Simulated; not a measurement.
An input:

```yaml
crystal:
  lattice:
    - [2.5431872006, 0.0, 0.0]
    - [-1.2715936003, 2.2024647223, 0.0]
    - [0.0, 0.0, 8.3415223476]
  atoms:
    - { symbol: Ni, position: [1.0, 0.0, 0.0] }
    - { symbol: Ni, position: [1.0, 0.0, 0.5] }
    - { symbol: Ni, position: [0.3333333333, 0.6666666667, 0.25] }
    - { symbol: Ni, position: [0.6666666667, 0.3333333333, 0.75] }
hamiltonian:
  xc: r2scan
  pseudopotentials:
    kind: paw
    paw:
      Ni: "pseudopotentials/Ni.paw"
basis:
  ecutwfc: 500
  fft_grid_basis: typed
kpoints:
  mp_grid: { grid: [17, 17, 5], shift: [0, 0, 0] }
magnetization:
  spin_polarized: false
scf:
  occupations: { method: fermi_dirac, width: 0.1 }
  lower_state_search: "off"
output:
  stress: true
```

Terminal output

```
Engine: dft, x86_64-unknown-linux-gnu
Pseudopotentials: kind: paw
Pseudopotential: Ni, paw, valence charge 18, recommended cutoff 500 eV (meta_gga) 
Functional definition: r2SCAN
  parameter k0 = 0.174
  parameter k1 = 0.065
  parameter a1 = 4.9479
  exchange = r2scan_x(k0 = k0, k1 = k1, a1 = a1)
  correlation = r2scan_c
Crystal: 4 atoms, lattice volume = 46.723 Å³
Basis set: ecut = 500 eV, 1195 PW (Γ), exchange–correlation on 80×80×256 points (64 copies of the dense FFT grid, shifted against one another)
Bands: 44, of which v1, the nominal top of the filled ones, is band 36 counted from 1 (35 counted from 0)
Symmetry: 24 space group operations
Space group: P63/mmc (ITA 194), of the structure as read, at distance tolerance 3.6e-5 Å
k-points: 99 of 1445
Non-local potential: Ni, projectors of the file, l = 0: 3, l = 1: 2, l = 2: 3, l = 3: 1
PAW form: soft (Blöchl's): semilocal exchange-correlation on the pseudo side does not see the compensation charge
PAW frozen core: Ni, regenerated for the run's functional (the file was generated under x = pbe(κ = 0.804, μ = 0.2195149727645171), c = pbe(β = 0.06672455060314922))
PAW one-centre angular grid: Ni, 590 points (default); XC on 160 Gauss nodes
Initial density: superposition of atomic densities (neutral atoms: chi_scale 0, normalization atom), corrected by the library's trained network
Initial wavefunctions: pseudopotential atomic-orbital guess
Functional: x = r2scan, c = r2scan; τ floored in thin density (d = 2e-4 eV/Å³)
SCF iter   1: F=-23380.417358 eV  HF=-23380.284790 eV  |F-HF|=1.33e-1  |Δ(HF+E_count)|=         —  Δρ=2.05e-2  dr2=1.10e-1  dr2_τ=1.04e-1  ethr=1.77e-3  ⟨swp⟩=5.1  Hψ=14717  notcnv=0  defer=50
SCF iter   2: F=-23380.435890 eV  HF=-23380.463372 eV  |F-HF|=2.75e-2  |Δ(HF+E_count)|=   1.79e-1  Δρ=9.87e-3  dr2=3.50e-2  dr2_τ=1.94e-3  ethr=1.53e-4  ⟨swp⟩=2.0  Hψ=9678  notcnv=0  defer=105
SCF iter   3: F=-23379.510592 eV  HF=-23380.490969 eV  |F-HF|=9.80e-1  |Δ(HF+E_count)|=   2.76e-2  Δρ=4.97e-2  dr2=1.02e0  dr2_τ=4.25e-3  ethr=4.86e-5  ⟨swp⟩=2.0  Hψ=7160  notcnv=0  defer=105  recentre
SCF iter   4: F=-23380.406429 eV  HF=-23380.461185 eV  |F-HF|=5.48e-2  |Δ(HF+E_count)|=   2.98e-2  Δρ=1.19e-2  dr2=5.83e-2  dr2_τ=2.41e-4  ethr=4.86e-5  ⟨swp⟩=2.0  Hψ=7159  notcnv=0  defer=105
SCF iter   5: F=-23380.459389 eV  HF=-23380.458777 eV  |F-HF|=6.11e-4  |Δ(HF+E_count)|=   2.41e-3  Δρ=2.08e-3  dr2=5.56e-4  dr2_τ=1.50e-5  ethr=4.86e-5  ⟨swp⟩=1.0  Hψ=4983  notcnv=0  defer=105
SCF iter   6: F=-23380.458503 eV  HF=-23380.460030 eV  |F-HF|=1.53e-3  |Δ(HF+E_count)|=   1.25e-3  Δρ=2.67e-3  dr2=1.98e-3  dr2_τ=9.81e-6  ethr=7.73e-7  ⟨swp⟩=2.0  Hψ=8508  notcnv=0  defer=105
SCF iter   7: F=-23380.459715 eV  HF=-23380.459754 eV  |F-HF|=3.90e-5  |Δ(HF+E_count)|=   2.76e-4  Δρ=4.63e-4  dr2=5.29e-5  dr2_τ=3.70e-7  ethr=7.73e-7  ⟨swp⟩=2.9  Hψ=8987  notcnv=0  defer=105
SCF iter   8: F=-23380.459738 eV  HF=-23380.459744 eV  |F-HF|=6.45e-6  |Δ(HF+E_count)|=   9.46e-6  Δρ=1.44e-4  dr2=7.76e-6  dr2_τ=4.92e-8  ethr=7.35e-8  ⟨swp⟩=2.3  Hψ=6010  notcnv=0  defer=105
SCF iter   9: F=-23380.459743 eV  HF=-23380.459745 eV  |F-HF|=2.12e-6  |Δ(HF+E_count)|=   6.25e-7  Δρ=1.06e-4  dr2=3.11e-6  dr2_τ=1.12e-8  ethr=1.08e-8  ⟨swp⟩=2.4  Hψ=6619  notcnv=0  defer=105
SCF iter  10: F=-23380.459743 eV  HF=-23380.459744 eV  |F-HF|=1.24e-6  |Δ(HF+E_count)|=   3.08e-7  Δρ=5.67e-5  dr2=1.35e-6  dr2_τ=5.69e-9  ethr=4.32e-9  ⟨swp⟩=2.5  Hψ=6711  notcnv=0  defer=105
SCF iter  11: F=-23380.459744 eV  HF=-23380.459744 eV  |F-HF|=6.89e-9  |Δ(HF+E_count)|=   1.66e-8  Δρ=6.97e-6  dr2=1.17e-8  dr2_τ=8.45e-11  ethr=1.39e-10  ⟨swp⟩=4.0  Hψ=18562  notcnv=0
SCF 1 converged in 11 iterations: F = -23380.459744 eV  dr2 = 1.17e-8
SCF converged after 11 iterations
Free energy (F): -23380.459744 eV
Harris-Foulkes:  -23380.459744 eV  (|F-HF|=6.89e-9)
Internal energy: -23380.093209 eV  (E = F + TS)
E sigma→0 (E₀):  -23380.276477 eV
Entropy (-TS):   -0.366536 eV (-91.634 meV/atom)
Fermi energy:    16.207265 eV
--- Per-component energies (eV) ---
  E_band       = -1335.422359
  E_kinetic    = 1123.789950
  E_local      = -14253.123483  (includes V_loc(G=0)·N_el)
  E_nonlocal   = 2568.621811
  E_hartree    = 5953.590459
  E_xc         = -311.093527
  E_vxc        = -461.475456  (∫ρ·V_xc dr)
  E_paw        = -6582.962748  (= ΣΔE_a)
  E_vpaw       = -2254.494429  (= ΣTr[D̂ρ^β])
  E_aug_tail   = 0.000871  (compensation charges beyond the density's cutoff)
  E_vtau       = 34.067775  (kinetic-family band-sum trace: ∫τ·v_τ [+ j·A + Jᵃ·Aᵃ] dr)
  E_ewald      = -11877.716268
  E_core_change = -1.200274  (= ΣΔE_core)
  E_smearing   = -0.366536  (= −TS)
  E_closure    = -0.000000  (closes the sum)
  Σ components = -23380.459744   (vs F -23380.459744, Δ=0.00e0)
--- Stress (GPa, compression-positive) ---
      -19.573546       0.000000       0.000000
        0.000000     -19.573546       0.000000
        0.000000       0.000000     -19.465809
  P = ⅓ Tr σ = -19.5376 GPa (-195.376 kbar)
```

Command:

```sh
dft run input.yaml --threads 1 --pin off --max-ram 3584MiB --backend cpu --events-out ev --progress --plain --runs-dir out
```

On 1 thread of Intel(R) Xeon(R) Platinum 8259CL CPU @ 2.50GHz (Skylake/Cascade Lake) (shared host) this took about 53 s of wall time and 44 s of CPU time.
